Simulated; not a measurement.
The calculation used DFT PBE, scalar-relativistic, plane waves, PAW. Cutoff 420 eV, Γ-centred meshes of about 0.25 Å⁻¹ or finer for metals and 0.3 Å⁻¹ for insulators (2π included), Gaussian smearing. No spin polarisation.

This relaxed Nb₂WS₂ cell comes from a structure search over trial cells.

```cif
data_structure
_symmetry_space_group_name_H-M 'I4/mmm'
_symmetry_Int_Tables_number 139
_cell_length_a 3.3293
_cell_length_b 3.3293
_cell_length_c 17.0012
_cell_angle_alpha 90.000
_cell_angle_beta 90.000
_cell_angle_gamma 90.000
_cell_volume 188.44
loop_
_atom_site_label
_atom_site_type_symbol
_atom_site_symmetry_multiplicity
_atom_site_Wyckoff_symbol
_atom_site_fract_x
_atom_site_fract_y
_atom_site_fract_z
_atom_site_occupancy
Nb1 Nb 4 e 0.00000 0.00000 0.40897 1
W1 W 2 a 0.00000 0.00000 0.00000 1
S1 S 4 e 0.00000 0.00000 0.15248 1
```

Q: Is it a true minimum?

A: As far as tested, yes. The phonons at Γ show no imaginary mode. (Phonon run: 14×14×14 k mesh, Gaussian smearing of 0.10 eV.) After random moves of the atoms it relaxes back. Other q points weren't tested. The optical modes at Γ run from 87 to 293 cm⁻¹. Nb is surrounded by 4 S at 2.58 Å, 4 W at 2.82 Å, 1 Nb at 3.10 Å and 4 Nb at 3.33 Å; W is surrounded by 2 S at 2.59 Å, 8 Nb at 2.82 Å and 4 W at 3.33 Å; S has 4 Nb at 2.58 Å and 1 W at 2.59 Å.

Spin–orbit coupling, which can matter for W, is left out. Phonons of metals hang on the k mesh and the smearing.

Wall-clock times, where recorded: PBE cell relaxation (5 atoms), 12 min on one thread; PBE phonon run, 22 min on 3 threads. They ran on Arm Neoverse N1. Launch command of the longer: `dft run input.yaml --threads 3 --pin off --max-ram 7680MiB --backend cpu --events-out ev --progress --plain --runs-dir out`. The times give a sense of scale, and aren't a controlled comparison. The hosts were shared, so the times are rough. The program was a development build.
